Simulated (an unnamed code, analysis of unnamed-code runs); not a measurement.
# N3V centre in diamond: zero-phonon line, PBE, part 2 of 3

Subject: N3V centre in diamond. Wanted: its zero-phonon line, in one set-up (PBE, 64-site cell, measured lattice, 420 eV, k: the zone centre alone). The model is a cell of 64 host atoms with 1 site emptied, N put on another atom's site, N put on another atom's site and N put on another atom's site. The excitation energy is a difference of total energies with one electron moved up within one spin channel. The measured lattice removes the functional's error in the volume.

unnamed code; PBE, 64-site cell, measured lattice, 420 eV, k: the zone centre alone.

So far, integral of the absolute spin density (μB): step 2 (relaxation, charge 0) 1.16.

**3. Ground state**

Both spins' levels are needed to pick the two between which the electron moves, so the ground state is solved with empty bands.

This step: plane-wave PAW DFT, PBE; single point of a defect supercell.

Contents of ground/input.yaml:

```yaml
crystal:
  lattice:
    - [7.13348, 0.0, 0.0]
    - [0.0, 7.13348, 0.0]
    - [0.0, 0.0, 7.13348]
  atoms:
    - { symbol: C, position: [-0.001030218, -0.000635907, 0.249576423] }
    - { symbol: C, position: [-0.001409262, 0.250278223, -0.001733295] }
    - { symbol: C, position: [0.249882658, -0.001015797, -0.001731352] }
    - { symbol: "N", position: [0.240036367, 0.24043142, 0.237846729] }
    - { symbol: C, position: [0.126860031, 0.127255875, 0.369041918] }
    - { symbol: C, position: [0.125627822, 0.369858801, 0.12530482] }
    - { symbol: C, position: [0.369466297, 0.126018886, 0.125305954] }
    - { symbol: C, position: [0.000556546, 0.00094651, 0.749048353] }
    - { symbol: C, position: [0.003260793, 0.253127809, 0.496868065] }
    - { symbol: C, position: [0.252734752, 0.003655466, 0.496866614] }
    - { symbol: C, position: [0.252737026, 0.253128997, 0.74634109] }
    - { symbol: C, position: [0.125370116, 0.125764467, 0.872565196] }
    - { symbol: C, position: [0.126861934, 0.380952597, 0.622740932] }
    - { symbol: C, position: [0.380560745, 0.127256105, 0.62273919] }
    - { symbol: C, position: [0.374829826, 0.375223099, 0.874794657] }
    - { symbol: C, position: [0.002518195, 0.497665839, 0.252329506] }
    - { symbol: C, position: [-0.00010615, 0.749656682, 0.000339142] }
    - { symbol: C, position: [0.25061582, 0.498246902, 0.001449781] }
    - { symbol: C, position: [0.250618697, 0.748549093, 0.251748544] }
    - { symbol: C, position: [0.125628102, 0.624692258, 0.380134276] }
    - { symbol: C, position: [0.124525572, 0.873874771, 0.125224497] }
    - { symbol: C, position: [0.375334806, 0.623371011, 0.126624291] }
    - { symbol: C, position: [0.374829587, 0.875203679, 0.374773654] }
    - { symbol: C, position: [-0.001029508, 0.50041842, 0.750630896] }
    - { symbol: C, position: [-0.001409025, 0.751729067, 0.499716912] }
    - { symbol: "N", position: [0.240041424, 0.512143511, 0.509555368] }
    - { symbol: C, position: [0.249883639, 0.751722899, 0.751007647] }
    - { symbol: C, position: [0.124524704, 0.624770607, 0.876120552] }
    - { symbol: C, position: [0.125369753, 0.877429631, 0.624231923] }
    - { symbol: C, position: [0.369464843, 0.624686486, 0.623972082] }
    - { symbol: C, position: [0.374645734, 0.875304177, 0.874687526] }
    - { symbol: C, position: [0.497275267, 0.002908696, 0.252330217] }
[... 8 lines left out ...]
    - { symbol: "N", position: [0.511744338, 0.240443246, 0.509547511] }
[... 14 lines left out ...]
    - { symbol: C, position: [0.497275068, 0.497664929, 0.747086135] }
    - { symbol: C, position: [0.49784971, 0.748546526, 0.49898579] }
    - { symbol: C, position: [0.748153461, 0.498245904, 0.498984973] }
    - { symbol: C, position: [0.749264777, 0.749657092, 0.749707121] }
    - { symbol: C, position: [0.624062578, 0.624456543, 0.87362295] }
    - { symbol: C, position: [0.624377406, 0.873873042, 0.625078159] }
    - { symbol: C, position: [0.873482325, 0.624771903, 0.625075843] }
    - { symbol: C, position: [0.874694652, 0.875088858, 0.874907375] }
basis:
  ecutwfc: 420
  xc_grid: 2
hamiltonian:
  xc: pbe
kpoints:
  mp_grid: { grid: [1, 1, 1] }
magnetization:
  spin_polarized: true
  initial_magnetization: 1
  spin_locking: { lock_magnetization: hard }
scf:
  occupations: { method: fermi_dirac, width: 0.01 }
  max_iter: 120
  n_extra_bands: 20
  lower_state_search: "off"
output:
  forces: true
  eigenvalues: true
  eigenstates: { localisation: true }
checkpoint:
  read: "../relax.run"
  write: "../ground.run"
  compress: false
  write_wavefunctions: true
  write_every: 100000
```

Started as:

```bash
dft run input.yaml --threads 2 --pin off --max-ram 3768MiB --backend cpu --events-out ev --progress --plain --runs-dir out
```

Numbers of over 12 decimals in the logs are rounded to 6 here.

Log:

```text
[...]
Warning: at least one further symmetry operation maps every atom of the structure, as the run holds it, onto an atom to within 1.02e-5 (fractional), and is not used: to satisfy it, and what else the atoms miss by up to 2.00e-5, twice [...]
Warning: the band count 148 (scf.n_extra_bands) hosts the net moment |M| = 1.0000 μB (N_el = 255) but caps the reachable moment at 2·n_bands − N_el = 41.0000 μB, below the 191 bands that the automatic rule leaves for it — a moment growing past the seed, or [...]
[...]
Crystal: 63 atoms, lattice volume = 362.998 Å³
Basis set: ecut = 420 eV, 7123 PW (Γ), exchange–correlation on 96×96×96 points (8 copies of the dense FFT grid, shifted against one another)
Bands: 148, of which v1, the nominal top of the filled ones, is band 128 counted from 1 (127 counted from 0)
Symmetry: 1 space group operations
[...]
k-points: 1
[...]
--- Forces (eV/Å), atoms counted from 1 ---
  atom   1  C      0.00056778     0.00062371    -0.00038180
  atom   2  C      0.00014683    -0.00017185     0.00013527
  [... 1 atom left out ...]
  atom   4  N      0.00417802     0.00353985     0.00096077
  atom   5  C     -0.00042737    -0.00084257    -0.00019378
  [... 7 atoms left out ...]
  atom  13  C     -0.00047646     0.00026729     0.00004441
  atom  14  C     -0.00011483    -0.00030525    -0.00006758
  [... 11 atoms left out ...]
  atom  26  N      0.00329292    -0.00068004    -0.00259500
  [... 3 atoms left out ...]
  atom  30  C     -0.00125976     0.00105243     0.00006821
  [... 5 atoms left out ...]
  atom  36  C      0.00041103     0.00003199     0.00107483
  [... 4 atoms left out ...]
  atom  41  N      0.00026354     0.00237538    -0.00132419
  [... 3 atoms left out ...]
  atom  45  C      0.00034706    -0.00078714    -0.00062796
  [... 2 atoms left out ...]
  atom  48  C      0.00200867     0.00179532    -0.00164768
  [... 15 atoms left out ...]
  max |Σ_I F_I| component: 1.42e-5 eV/Å
--- Band table (eV) ---
[...]
[key lines of the parts left out:]
SCF converged after 2 iterations
Magnetization: 1.0000 μB (128.0000 up, 127.0000 down)
Free energy (F): -16190.364414 eV
Fermi energy:    14.829341 (↑ 15.684033, ↓ 14.483978) eV
```

The job ended after 1.9 s (2 threads of Intel Xeon Platinum 8559C (Emerald Rapids), shared host; peak memory 0.57 GiB; 3.5 s of CPU time).

Read from the output:

```yaml
free_energy: -16190.3644 eV
total_moment: 1 μB
integral_of_the_absolute_spin_density: 1.157 μB
spin_contamination: 0.003544
```

States next to the filling edge at the first k-point, on the run's own zero (eigenstates.tsv). The participation number counts the atoms that a state is spread over, of 63; bands count from 0.

```
spin  band  energy (eV)  occupation  participation  largest share on  share
down   121       10.682        1.00           10.0                N4   0.18
down   122       11.994        1.00           18.5               N41   0.19
down   123       11.994        1.00           18.5                N4   0.16
down   124       12.512        1.00           54.0               C48   0.05
down   125       13.479        1.00           14.4               N41   0.22
down   126       13.479        1.00           14.4                N4   0.21
down   127       15.482        0.00            4.1               C48   0.48
down   128       17.225        0.00           52.1                C5   0.03
down   129       17.338        0.00           53.4                C5   0.04
down   130       17.338        0.00           53.5               C14   0.03
down   131       17.534        0.00           53.8               C34   0.03
  up   122       11.959        1.00           17.8               N41   0.20
  up   123       11.959        1.00           17.8                N4   0.17
  up   124       12.300        1.00           34.6               C48   0.12
  up   125       13.441        1.00           15.1               N41   0.21
  up   126       13.441        1.00           15.1                N4   0.20
  up   127       14.177        1.00            5.6               C48   0.40
  up   128       17.191        0.00           52.1                C5   0.03
  up   129       17.330        0.00           53.8                C5   0.03
  up   130       17.330        0.00           53.8               C14   0.03
  up   131       17.525        0.00           54.1               C34   0.03
  up   132       17.525        0.00           54.1               C59   0.03
```

Under PBE at the zone centre alone, the highest filled state is spin up, spread over 6 of 63 atoms, and the lowest empty one, 1.31 eV above it, is spin down, spread over 4 of 63 atoms.

The largest moments in the atoms' spheres: C48 0.31, C49 0.03, C50 0.03, C51 0.03, N41 0.02, N26 0.02 μB.

**4. Excited state at the ground state's structure**

One electron is moved to the upper level and held there by its overlap; at the ground state's structure the energy difference is the vertical absorption.

This step: plane-wave PAW DFT, PBE; single point of a defect supercell.

excited/input.yaml, as its differences from ground/input.yaml of step 3:

```diff
@@ -61,4 +61,9 @@
 scf:
-  occupations: { method: fermi_dirac, width: 0.01 }
-  max_iter: 120
+  occupations:
+    method: fermi_dirac
+    width: 0.01
+    excite:
+      from: { channel: down, k: 0, band: v2, track: overlap }
+      to: { channel: down, k: 0, band: v1, track: overlap }
+  max_iter: 150
   n_extra_bands: 20
@@ -67,7 +72,5 @@
   forces: true
-  eigenvalues: true
-  eigenstates: { localisation: true }
 checkpoint:
-  read: "../relax.run"
-  write: "../ground.run"
+  read: "../ground.run"
+  write: "../excited.run"
   compress: false
```

Log:

```text
[...]
Crystal: 63 atoms, lattice volume = 362.998 Å³
Basis set: ecut = 420 eV, 7123 PW (Γ), exchange–correlation on 96×96×96 points (8 copies of the dense FFT grid, shifted against one another)
Bands: 148, of which v1, the nominal top of the filled ones, is band 128 counted from 1 (127 counted from 0)
Symmetry: 1 space group operations
[...]
k-points: 1
Excitation: hole v2 ↓ at k 0, (0, 0, 0); particle v1 ↓ at k 0, (0, 0, 0); 1.000000e0 electrons a cell; the bands as a deck names them, k counted from 0 among the points solved; in brackets its point in fractional reciprocal coordinates
[...]
iter 1 solved again at ethr=1.00e-12 eV; its pass at ethr=3.10e-3 eV (dr2=8.00e-10 eV) is discarded
[...]
--- Forces (eV/Å), atoms counted from 1 ---
  atom   1  C     -0.42057543    -0.08647260    -0.06881298
  atom   2  C     -0.40338637    -0.21155543    -0.00720785
  [... 1 atom left out ...]
  atom   4  N     -0.90952687    -0.39795380     0.03804700
  atom   5  C      0.46976576     0.15107533     0.12880756
  [... 7 atoms left out ...]
  atom  13  C      0.46989651    -0.12959312    -0.15264281
  atom  14  C      0.41289524     0.02762725    -0.02859858
  [... 11 atoms left out ...]
  atom  26  N     -0.91035696    -0.03731747     0.39992991
  [... 3 atoms left out ...]
  atom  30  C      0.87943259    -0.26632784    -0.33054213
  [... 5 atoms left out ...]
  atom  36  C      0.16510348     0.09868944    -0.08118140
  [... 4 atoms left out ...]
  atom  41  N     -0.39793045    -0.30721146     0.30929497
  [... 3 atoms left out ...]
  atom  45  C      0.16523974     0.08036216    -0.09961631
  [... 2 atoms left out ...]
  atom  48  C     -0.76883162    -0.22540592     0.22658104
  [... 15 atoms left out ...]
  max |Σ_I F_I| component: 8.23e-6 eV/Å
--- Band table (eV) ---
[...]
[key lines of the parts left out:]
SCF converged after 15 iterations
Magnetization: 1.0000 μB (128.0000 up, 127.0000 down)
Free energy (F): -16188.152228 eV
Fermi energy:    16.425357 (↑ 16.425767, ↓ 15.290943) eV  (of the remaining states, beside the excitation)
```

It took 5.3 s on 2 threads; peak memory 0.64 GiB.

Reading the cycles: dr2 is the Hartree energy of the density residual (eV), the measure of convergence; HF is the Harris–Foulkes estimate of the energy, which meets the free energy F at convergence.

This step gave:

| Item | Value |
| --- | --- |
| free energy | -16188.1522 eV |
| total moment | 1 μB |
| integral of the absolute spin density | 1.098 μB |
| spin contamination | 9.48e-4 |

For the integral of the absolute spin density, step 3 gave 1.16 μB; this run, with other occupations, gives 1.10 μB (-5 %).

**5. Relaxation in the excited state**

The zero-phonon line joins two minima, so the atoms are relaxed with the electron held in the upper level.

This step: plane-wave PAW DFT, PBE; Delta-SCF with one electron moved between two levels, relaxation of all atoms.

excited_relax/input.yaml, as its differences from excited/input.yaml of step 4:

```diff
@@ -74,3 +74,3 @@
   read: "../ground.run"
-  write: "../excited.run"
+  write: "../excited_relax.run"
   compress: false
@@ -78 +78,5 @@
   write_every: 100000
+relax:
+  f_tol: 0.02
+  max_steps: 50
+  escape_saddle: false
```

Log:

```text
[...]
Crystal: 63 atoms, lattice volume = 362.998 Å³
Basis set: ecut = 420 eV, 7123 PW (Γ), exchange–correlation on 96×96×96 points (8 copies of the dense FFT grid, shifted against one another)
Bands: 148, of which v1, the nominal top of the filled ones, is band 128 counted from 1 (127 counted from 0)
Symmetry: 1 space group operations
[...]
k-points: 1
[...]
SCF iter  15: F=-16188.152228 eV  HF=-16188.152228 eV  |F-HF|=4.71e-10  |Δ(HF+E_count)|=  9.46e-11  Δρ=2.90e-7 (↑1.47e-7 ↓2.90e-7)  dr2=6.59e-10  dr2_m=4.83e-11  M=1.000 μB ∫|m|=1.098 μB  ethr=1.00e-12  ⟨swp⟩=1.0  Hψ=907  notcnv=0
[...]
SCF 1 converged in 15 iterations: F = -16188.152228 eV  dr2 = 6.59e-10
[...]
F+E_penalty+E_count = -16188.33018667 eV   max|allowed force component| = 1.091e-2 eV/Å
  atoms:
    - { symbol: C, position: [-0.002015, -0.000940, 0.249692] }
    - { symbol: C, position: [-0.002079, 0.250271, -0.001663] }
    [... 1 atom left out ...]
    - { symbol: N, position: [0.236318, 0.238113, 0.237690] }
    - { symbol: C, position: [0.127135, 0.126998, 0.369841] }
[...]
- { symbol: C, position: [0.127137, 0.380147, 0.622993] }
    - { symbol: C, position: [0.381140, 0.126598, 0.623395] }
[...]
- { symbol: N, position: [0.236317, 0.512308, 0.511890] }
[...]
- { symbol: C, position: [0.371738, 0.622921, 0.622230] }
[...]
- { symbol: C, position: [0.624146, 0.126602, 0.380149] }
    [... 4 atoms left out ...]
    - { symbol: N, position: [0.510447, 0.238871, 0.511131] }
    [... 3 atoms left out ...]
    - { symbol: C, position: [0.624150, 0.369839, 0.623394] }
    [... 2 atoms left out ...]
    - { symbol: C, position: [0.508866, 0.510414, 0.239585] }
    [... 15 atoms left out ...]
[key lines of the parts left out:]
Converged-ψ floor refinement (derivative, response, wavefunction or occupation consumer): ⟨swp⟩=1.0  Hψ=592  notcnv=0
SCF converged after 8 iterations
Magnetization: 1.0000 μB (128.0000 up, 127.0000 down)
Free energy (F): -16188.330187 eV
```

Run time: 15 s. Hardware: 2 threads; peak memory 0.67 GiB.

Step by step:

```
step  energy less that of the first step (eV)  largest force component (eV/Å)
   1                                   0.0000                          1.4700
   2                                  -0.1481                          0.4206
   3                                  -0.1769                          0.0730
   4                                  -0.1780                          0.0109
```

The atoms that moved most (Å):

```
atom      dx      dy      dz  length
 C48  -0.025  -0.017   0.017   0.035
 C22   0.032   0.000   0.000   0.032
 N26  -0.027   0.001   0.017   0.031
  N4  -0.027  -0.017  -0.001   0.031
 C52   0.005  -0.002  -0.028   0.029
 C37   0.005   0.028   0.002   0.029
 C30   0.016  -0.013  -0.012   0.024
  C7   0.016   0.012   0.013   0.024
```

The atoms nearest to the centre after the run:

```
atom  distance (Å)
 C48         1.667
 N41         1.679
  N4         1.700
 N26         1.700
 C30         2.498
  C7         2.498
 C13         2.501
  C5         2.501
 C22         2.506
 C52         2.506
 C37         2.506
 C20         2.506
  C6         2.506
 C14         2.506
 C36         2.510
 C45         2.510
```

This step gave:

* free energy: -16188.3302 eV
* total moment: 1 μB
* integral of the absolute spin density: 1.100 μB
* spin contamination: 9.34e-4

The relaxation ends 2.8 meV an atom lower, with a largest force component of 0.011 eV/Å.

(Part 2 of 3 ends here.)

[Logs are printed without paths, hosts, clocks, repeated set-up lines and the standing remarks that a program may print on its own settings, such as how far it seeks lower states.]

[Hosts, paths, dates, database ids (printed as entryN), source tags and the programs' standing remarks are cut or masked in the printed files.]

[For some hosts the program warned that the k-mesh of the response run may be too coarse for force constants and the static dielectric constant; such warnings are not shown here.]
